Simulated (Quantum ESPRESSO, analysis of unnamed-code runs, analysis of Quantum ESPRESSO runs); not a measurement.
# Li on a Zn site in ZnO: charge-transition level, PBE (Quantum ESPRESSO), part 3 of 4

How near does this set-up come to the measured charge-transition level? Subject: Li on a Zn site in ZnO. Set-up: PBE, GBRV 1.5 PBE, 32-site cell, PBE lattice, k: the single point 1/4 1/4 1/4 then 2x2x2 shifted, started with the impurity moved along one bond, dielectric constants 3.7 and 8.5 (handbook). The model is a cell of 32 host atoms with 1 Zn taken out and 1 Li put in. The level is the Fermi energy at which two charge states have equal formation energy, after a correction for the images of the charge. A local or semilocal functional is the cheapest first rung.

Quantum ESPRESSO 7.5; PBE, GBRV 1.5 PBE, 32-site cell, PBE lattice, k: the single point 1/4 1/4 1/4 then 2x2x2 shifted, started with the impurity moved along one bond, dielectric constants 3.7 and 8.5 (handbook).

So far: The starting structure; Relaxation, charge 0; Single point, charge 0.

## 4. Relaxation, charge −1

Level of this step: Quantum ESPRESSO plane-wave DFT, PBE, GBRV 1.5 PBE potentials; relaxation of all atoms of a defect supercell (Quantum ESPRESSO).

pw.in

```
&CONTROL
  calculation = 'relax'
  prefix = 'pwscf'
  outdir = './tmp'
  pseudo_dir = './pseudo'
  tprnfor = .true.
  disk_io = 'low'
  nstep = 70
  forc_conv_thr = 0.00078
  etot_conv_thr = 0.0001
/
&SYSTEM
  ibrav = 0
  nat = 32
  ntyp = 3
  ecutwfc = 45
  ecutrho = 360
  nbnd = 204
  occupations = 'smearing'
  smearing = 'fd'
  degauss = 0.00073499
  tot_charge = -1
  nosym = .true.
/
&ELECTRONS
  conv_thr = 3d-08
  electron_maxstep = 100
  mixing_beta = 0.5
/
&IONS
  ion_dynamics = 'bfgs'
/
ATOMIC_SPECIES
Zn    65.3800 zn_pbe_v1.uspp.F.UPF
O     15.9990 o_pbe_v1.2.uspp.F.UPF
Li     6.9400 li_pbe_v1.4.uspp.F.UPF
CELL_PARAMETERS angstrom
   6.5616149739    0.0000000000    0.0000000000
  -3.2808074869    5.6825253113    0.0000000000
   0.0000000000    0.0000000000   10.5930620368
ATOMIC_POSITIONS crystal
Zn     0.1655081604    0.3332704561    0.2482346221
Zn     0.3324832305    0.1658402561   -0.0018266706
[... 1 atom line left out ...]
O      0.1669273053    0.3306366923    0.4388245555
Zn     0.1690795179    0.3366568534    0.7504003302
[... 3 atom lines left out ...]
Zn     0.1636653746    0.8325311021    0.2508747218
[... 2 atom lines left out ...]
O      0.1685872815    0.8333086207    0.4409762389
Zn     0.1666358889    0.8302894878    0.7497755394
Li     0.3356774906    0.6656027927    0.4766433396
O      0.3357783441    0.6699975480    0.7080242528
[... 6 atom lines left out ...]
Zn     0.8305404198    0.1648728737    0.4988662837
[... 2 atom lines left out ...]
Zn     0.6652372137    0.8349773645    0.2490709519
[... 2 atom lines left out ...]
O      0.6682389052    0.8319250699    0.4405193488
Zn     0.6668831977    0.8349155065    0.7516370353
Zn     0.8328701873    0.6688343266    0.4988508429
[... 1 atom line left out ...]
O      0.6694974036    0.8330869856    0.9390700872
K_POINTS crystal
1
0.25 0.25 0.25 1.0
```

Launch:

```bash
> OMP_NUM_THREADS=1 mpirun -n 4 pw.x -in pw.in > pw.out
```

What it wrote:

```text
[banner, memory and clock lines left out]
          URL

     one sub-group per band group will be used

     bravais-lattice index     =            0
     lattice parameter (alat)  =      12.3997  a.u.
     unit-cell volume          =    2665.4481 (a.u.)^3
     number of atoms/cell      =           32
     number of atomic types    =            3
     number of electrons       =       400.00
     number of Kohn-Sham states=          204
     kinetic-energy cutoff     =      45.0000  Ry
     charge density cutoff     =     360.0000  Ry
     scf convergence threshold =      3.0E-08
     mixing beta               =       0.5000
     number of iterations used =            8  plain     mixing
     energy convergence thresh.=      1.0E-04
     force convergence thresh. =      7.8E-04
     Exchange-correlation=  SLA  PW   PBX  PBC
                           (   1   4   3   4   0   0   0)
     nstep                     =           70

     celldm(1)=  12.399655  celldm(2)=   0.000000  celldm(3)=   0.000000
     celldm(4)=   0.000000  celldm(5)=   0.000000  celldm(6)=   0.000000

     crystal axes: (cart. coord. in units of alat)
               a(1) = (   1.000000   0.000000   0.000000 )
               a(2) = (  -0.500000   0.866025   0.000000 )
               a(3) = (   0.000000   0.000000   1.614399 )

     reciprocal axes: (cart. coord. in units 2 pi/alat)
               b(1) = (  1.000000  0.577350 -0.000000 )
               b(2) = (  0.000000  1.154701  0.000000 )
               b(3) = (  0.000000 -0.000000  0.619426 )

     PseudoPot. # 1 for Zn read from file:
     zn_pbe_v1.uspp.F.UPF
     Pseudo is Ultrasoft, Zval = 20.0
     Generated by new atomic code, or converted to UPF format
     Using radial grid of  943 points,  6 beta functions with:
                l(1) =   0
                l(2) =   0
                l(3) =   1
                l(4) =   1
                l(5) =   2
                l(6) =   2
     Q(r) pseudized with  8 coefficients,  rinner =    1.100   1.100   1.100
                                                       1.100   1.100

     PseudoPot. # 2 for O  read from file:
     o_pbe_v1.2.uspp.F.UPF
     Pseudo is Ultrasoft + core correction, Zval =  6.0
     Generated by new atomic code, or converted to UPF format
     Using radial grid of  737 points,  5 beta functions with:
                l(1) =   0
                l(2) =   0
                l(3) =   1
                l(4) =   1
                l(5) =   2
     Q(r) pseudized with  8 coefficients,  rinner =    0.900   0.900   0.900
                                                       0.900   0.900

     PseudoPot. # 3 for Li read from file:
     li_pbe_v1.4.uspp.F.UPF
     Pseudo is Ultrasoft, Zval =  3.0
     Generated by new atomic code, or converted to UPF format
     Using radial grid of  751 points,  5 beta functions with:
                l(1) =   0
                l(2) =   0
                l(3) =   0
                l(4) =   1
                l(5) =   1
     Q(r) pseudized with 10 coefficients,  rinner =    1.150   1.150   1.150

     atomic species   valence    mass     pseudopotential
     Zn               20.00    65.38000     Zn( 1.00)
     O                 6.00    15.99900     O ( 1.00)
     Li                3.00     6.94000     Li( 1.00)

     No symmetry found

   Cartesian axes

     site n.     atom                  positions (alat units)
         1        Zn     tau(   1) = (  -0.0011271   0.2886207   0.4007496  )
         2        Zn     tau(   2) = (   0.2495631   0.1436219  -0.0029490  )
         3        O      tau(   3) = (   0.2502135   0.1452130   0.3088669  )
         4        O      tau(   4) = (   0.0016090   0.2863398   0.7084377  )
         5        Zn     tau(   5) = (   0.0007511   0.2915534   1.2114452  )
         6        Zn     tau(   6) = (   0.2481828   0.1439787   0.8047601  )
         7        O      tau(   7) = (   0.2471815   0.1446565   1.1120388  )
         8        O      tau(   8) = (   0.0008307   0.2914695   1.5158640  )
         9        Zn     tau(   9) = (  -0.2526002   0.7209931   0.4050118  )
        10        Zn     tau(  10) = (   0.0004475   0.5778197  -0.0029968  )
        11        O      tau(  11) = (   0.0009475   0.5770577   0.3030729  )
        12        O      tau(  12) = (  -0.2480670   0.7216664   0.7119114  )
        13        Zn     tau(  13) = (  -0.2485089   0.7190518   1.2104366  )
        14        Li     tau(  14) = (   0.0028761   0.5764289   0.7694923  )
        15        O      tau(  15) = (   0.0007796   0.5802349   1.1430334  )
        16        O      tau(  16) = (  -0.2491404   0.7187993   1.5162984  )
        17        Zn     tau(  17) = (   0.5010484   0.2911019   0.4050983  )
        18        Zn     tau(  18) = (   0.7525135   0.1452517  -0.0014805  )
        19        O      tau(  19) = (   0.7503394   0.1440978   0.3089747  )
        20        O      tau(  20) = (   0.4999537   0.2862305   0.7113748  )
        21        Zn     tau(  21) = (   0.5020760   0.2900525   1.2090244  )
        22        Zn     tau(  22) = (   0.7481040   0.1427841   0.8053690  )
        23        O      tau(  23) = (   0.7519654   0.1445173   1.1108317  )
        24        O      tau(  24) = (   0.5016206   0.2908045   1.5182135  )
        25        Zn     tau(  25) = (   0.2477485   0.7231116   0.4020998  )
        26        Zn     tau(  26) = (   0.4980033   0.5754854  -0.0013698  )
        27        O      tau(  27) = (   0.4977343   0.5792592   0.3052389  )
        28        O      tau(  28) = (   0.2522764   0.7204683   0.7111738  )
        29        Zn     tau(  29) = (   0.2494254   0.7230580   1.2134418  )
        30        Zn     tau(  30) = (   0.4984530   0.5792275   0.8053441  )
        31        O      tau(  31) = (   0.4971925   0.5762179   1.1135093  )
        32        O      tau(  32) = (   0.2529539   0.7214745   1.5160334  )

     number of k points=     1  Fermi-Dirac smearing, width (Ry)=  0.0007
                       cart. coord. in units 2pi/alat
        k(    1) = (   0.2500000   0.4330127   0.1548564), wk =   2.0000000

     Dense  grid:   307285 G-vectors     FFT dimensions: (  75,  75, 125)

     Smooth grid:   108751 G-vectors     FFT dimensions: (  54,  54,  90)

     Check: negative core charge=   -0.000002

     Initial potential from superposition of free atoms

     starting charge     398.5471, renormalised to     400.0000
     Starting wfcs are  264 randomized atomic wfcs

     Self-consistent Calculation

     iteration #  1     ecut=    45.00 Ry     beta= 0.50
     Davidson diagonalization with overlap
[...]
atom    4 type  2   force =     0.00000805   -0.00015068   -0.00028652
     atom    5 type  1   force =     0.00000220    0.00023036   -0.00006843
     atom    6 type  1   force =     0.00000125    0.00015856   -0.00022983
     atom    7 type  2   force =     0.00003108    0.00004525    0.00008680
     atom    8 type  2   force =     0.00009931   -0.00017248    0.00010790
     atom    9 type  1   force =     0.00003663   -0.00007113    0.00023716
     atom   10 type  1   force =    -0.00004667    0.00006932    0.00031668
     atom   11 type  2   force =    -0.00006748    0.00003708   -0.00052991
     atom   12 type  2   force =     0.00006232   -0.00008440   -0.00024098
     atom   13 type  1   force =     0.00000357    0.00010856    0.00007769
     atom   14 type  3   force =    -0.00015593    0.00001175   -0.00004959
     atom   15 type  2   force =    -0.00015511   -0.00009980   -0.00000076
     atom   16 type  2   force =    -0.00001000    0.00008271    0.00016391
[...]
Total force =     0.002033     Total SCF correction =     0.000047
     Energy error            =      9.1E-06 Ry
     Gradient error          =      8.1E-04 Ry/Bohr

     number of scf cycles    =  18
     number of bfgs steps    =  17

     energy             old  =   -7455.1027190202 Ry
     energy             new  =   -7455.1027280803 Ry

     CASE: energy            _new < energy            _old

     new trust radius        =       0.0032328930 bohr
     new conv_thr            =       0.0000000003 Ry

ATOMIC_POSITIONS (crystal)
Zn               0.1669360817        0.3379940490        0.2556642555
Zn               0.3344139157        0.1648858596       -0.0007058064
O                0.3324408308        0.1675115261        0.1889678936
O                0.1706670236        0.3354835114        0.4407816088
Zn               0.1682375580        0.3399475964        0.7448220308
Zn               0.3303203738        0.1632540760        0.4963436867
O                0.3330545707        0.1676221254        0.6901162125
O                0.1678101299        0.3322786714        0.9387129631
Zn               0.1659376220        0.8342478170        0.2552059155
Zn               0.3353786854        0.6653935637       -0.0019079099
O                0.3325409176        0.6679861460        0.1875081231
O                0.1678344601        0.8320709663        0.4407744725
Zn               0.1676769798        0.8326605129        0.7450897552
Li               0.3327041215        0.6676765924        0.5017791481
O                0.3326979741        0.6680264774        0.6911962809
O                0.1674700430        0.8330302925        0.9387976174
[...]
NEW-OLD atomic charge density approx. for the potential

     Check: negative core charge=   -0.000002

     Self-consistent Calculation

     iteration #  1     ecut=    45.00 Ry     beta= 0.50
     Davidson diagonalization with overlap
     ethr =  1.00E-06,  avg # of iterations =  3.0

     Threshold (ethr) on eigenvalues was too large:
     Diagonalizing with lowered threshold

     Davidson diagonalization with overlap
     ethr =  5.40E-10,  avg # of iterations =  4.0

     total energy              =   -7455.10273342 Ry
     estimated scf accuracy    <       0.00000340 Ry

     iteration #  2     ecut=    45.00 Ry     beta= 0.50
     Davidson diagonalization with overlap
     ethr =  8.49E-10,  avg # of iterations =  3.0

     total energy              =   -7455.10273391 Ry
     estimated scf accuracy    <       0.00000113 Ry

     iteration #  3     ecut=    45.00 Ry     beta= 0.50
     Davidson diagonalization with overlap
     ethr =  2.82E-10,  avg # of iterations =  3.0

     total energy              =   -7455.10273416 Ry
     estimated scf accuracy    <       0.00000018 Ry

     iteration #  4     ecut=    45.00 Ry     beta= 0.50
     Davidson diagonalization with overlap
     ethr =  4.47E-11,  avg # of iterations =  2.0

     total energy              =   -7455.10273419 Ry
     estimated scf accuracy    <       0.00000002 Ry

     iteration #  5     ecut=    45.00 Ry     beta= 0.50
     Davidson diagonalization with overlap
     ethr =  4.00E-12,  avg # of iterations =  3.0

     total energy              =   -7455.10273419 Ry
     estimated scf accuracy    <          3.4E-09 Ry

     iteration #  6     ecut=    45.00 Ry     beta= 0.50
     Davidson diagonalization with overlap
     ethr =  8.42E-13,  avg # of iterations =  3.0

     total energy              =   -7455.10273419 Ry
     estimated scf accuracy    <          5.3E-10 Ry

     iteration #  7     ecut=    45.00 Ry     beta= 0.50
     Davidson diagonalization with overlap
     ethr =  1.32E-13,  avg # of iterations =  2.0

     End of self-consistent calculation

          k = 0.2500 0.4330 0.1549 ( 13581 PWs)   bands (ev):

  -115.8552-115.8527-115.8512-115.8197-115.8130-115.7911-115.6909-115.6841
  -115.6820-115.6609-115.6604-115.6602-115.5030-115.4687-115.4668 -70.0548
[...]
3.3339   3.3444   3.3588   3.3735   3.3943   3.4048   3.4437   3.4542
     3.4851   3.5051   3.5387   3.5503   3.5816   3.5959   3.6327   3.6626
     3.9634   3.9806   4.0212   4.0837   4.0983   4.1550   4.3583   4.4519
     4.5579   4.7046   4.8126   4.8398   4.8976   4.9316   5.0218   5.1868
     5.3522   5.4762   5.5794   5.6423   5.7088   5.7523   5.7639   5.8514
     5.8991   5.9647   6.0648   6.1309   6.1534   6.2099   6.2632   6.3832
     6.4547   6.5412   6.5631   6.6222   6.6849   6.7530   6.7925   6.8477
     6.9382   6.9843   6.9971   7.0540   7.0830   7.1349   7.3370   7.4251
    10.7286  11.6340  12.0234  12.1257

     the Fermi energy is     8.2201 ev

!    total energy              =   -7455.10273419 Ry
     estimated scf accuracy    <          2.6E-11 Ry
     smearing contrib. (-TS)   =       0.00000000 Ry
     internal energy E=F+TS    =   -7455.10273419 Ry

     The total energy is F=E-TS. E is the sum of the following terms:
     one-electron contribution =   -6310.80233410 Ry
     hartree contribution      =    3309.73948312 Ry
     xc contribution           =    -755.22329986 Ry
     ewald contribution        =   -3698.81658336 Ry

     convergence has been achieved in   7 iterations

     Forces acting on atoms (cartesian axes, Ry/au):

[...]
atom   25 type  1   force =    -0.00017531   -0.00019302    0.00020649
     atom   26 type  1   force =     0.00004469    0.00033503    0.00037369
     atom   27 type  2   force =    -0.00004216   -0.00004840    0.00007570
     atom   28 type  2   force =     0.00024509    0.00008983   -0.00029544
     atom   29 type  1   force =    -0.00022724   -0.00005094    0.00017189
     atom   30 type  1   force =     0.00019629    0.00013433   -0.00015655
     atom   31 type  2   force =    -0.00000582    0.00014253   -0.00011759
     atom   32 type  2   force =     0.00006203    0.00003260    0.00000872

     Total force =     0.001619     Total SCF correction =     0.000040
     Energy error            =      6.1E-06 Ry
     Gradient error          =      4.4E-04 Ry/Bohr

     bfgs converged in  19 scf cycles and  18 bfgs steps
     (criteria: energy <  1.0E-04 Ry, force <  7.8E-04 Ry/Bohr)

     End of BFGS Geometry Optimization

     Final energy             =   -7455.1027341896 Ry

     File ./tmp/pwscf.bfgs deleted, as requested
Begin final coordinates

ATOMIC_POSITIONS (crystal)
[...]
Zn               0.6625245923        0.8336102321        0.2555950462
Zn               0.8355567040        0.6660742996       -0.0007373309
O                0.8326965127        0.6677305867        0.1889478870
O                0.6645032008        0.8293883127        0.4407508598
Zn               0.6607408514        0.8324943366        0.7448502833
Zn               0.8363450339        0.6693436992        0.4963033537
O                0.8328481413        0.6674317719        0.6901098923
O                0.6686594846        0.8332094876        0.9387146715
End final coordinates
```

Relaxation path:

```tsv
step	energy less that of the first step (eV)
0	0.0000
1	-0.1384
2	-0.2221
3	-0.2512
4	-0.2718
5	-0.2929
6	-0.3198
7	-0.3434
8	-0.3522
9	-0.3615
10	-0.3635
11	-0.3653
12	-0.3661
13	-0.3668
14	-0.3674
15	-0.3676
16	-0.3678
17	-0.3679
18	-0.3680
```

The atoms that moved most (Å):

```tsv
atom	dx	dy	dz	length
Li14	-0.026	0.012	0.266	0.268
O15	-0.014	-0.011	-0.178	0.179
Zn1	-0.006	0.027	0.079	0.083
Zn29	-0.032	-0.014	-0.072	0.080
Zn25	-0.013	-0.008	0.069	0.071
Zn22	0.060	-0.018	-0.026	0.068
Zn5	-0.016	0.019	-0.059	0.064
Zn13	-0.001	0.013	-0.050	0.051
```

Final coordinates:

```xyz
32
Lattice="6.5616 0.0000 0.0000 -3.2808 5.6825 0.0000 0.0000 0.0000 10.5931" Properties=species:S:1:pos:R:3 pbc="T T T"
Zn   -0.0135    1.9207    2.7083
Zn    1.6533    0.9370   -0.0075
O     1.6318    0.9519    2.0017
O     0.0192    1.9064    4.6692
Zn   -0.0114    1.9318    7.8899
Zn    1.6318    0.9277    5.2578
O     1.6354    0.9525    7.3104
O     0.0110    1.8882    9.9438
Zn   -1.6482    4.7406    2.7034
Zn    0.0176    3.7811   -0.0202
O    -0.0095    3.7958    1.9863
O    -1.6286    4.7283    4.6692
Zn   -1.6316    4.7316    7.8928
Li   -0.0074    3.7941    5.3154
O    -0.0086    3.7961    7.3219
O    -1.6341    4.7337    9.9447
Zn    3.2672    1.9022    2.6588
Zn    4.9448    0.9377   -0.0057
O     4.9180    0.9513    2.0039
O     3.2948    1.8852    4.6649
Zn    3.2703    1.9022    7.9115
Zn    4.9687    0.9193    5.2580
O     4.9190    0.9513    7.3101
O     3.2911    1.8905    9.9475
Zn    1.6123    4.7370    2.7075
Zn    3.2973    3.7850   -0.0078
O     3.2731    3.7944    2.0015
O     1.6392    4.7130    4.6689
Zn    1.6043    4.7307    7.8902
Zn    3.2918    3.8036    5.2574
O     3.2751    3.7927    7.3104
O     1.6539    4.7347    9.9439
```

Neighbours of Li14 at the end:

```tsv
atom	distance (Å)
O12	1.980
O28	1.993
O4	1.995
O15	2.007
Zn5	3.178
Zn29	3.179
Zn13	3.187
Zn1	3.210
Zn25	3.211
Zn9	3.227
Zn6	3.260
Zn30	3.263
```

From the first step to the last the energy fell by 0.368 eV, and the largest move was 0.27 Å (Li14).

(Part 3 of 4 ends here.)

[Logs are printed without paths, hosts, clocks, repeated set-up lines and the standing remarks that a program may print on its own settings, such as how far it seeks lower states.]

[Hosts, paths, dates, database ids (printed as entryN), source tags and the programs' standing remarks are cut or masked in the printed files.]

[For some hosts the program warned that the k-mesh of the response run may be too coarse for force constants and the static dielectric constant; such warnings are not shown here.]
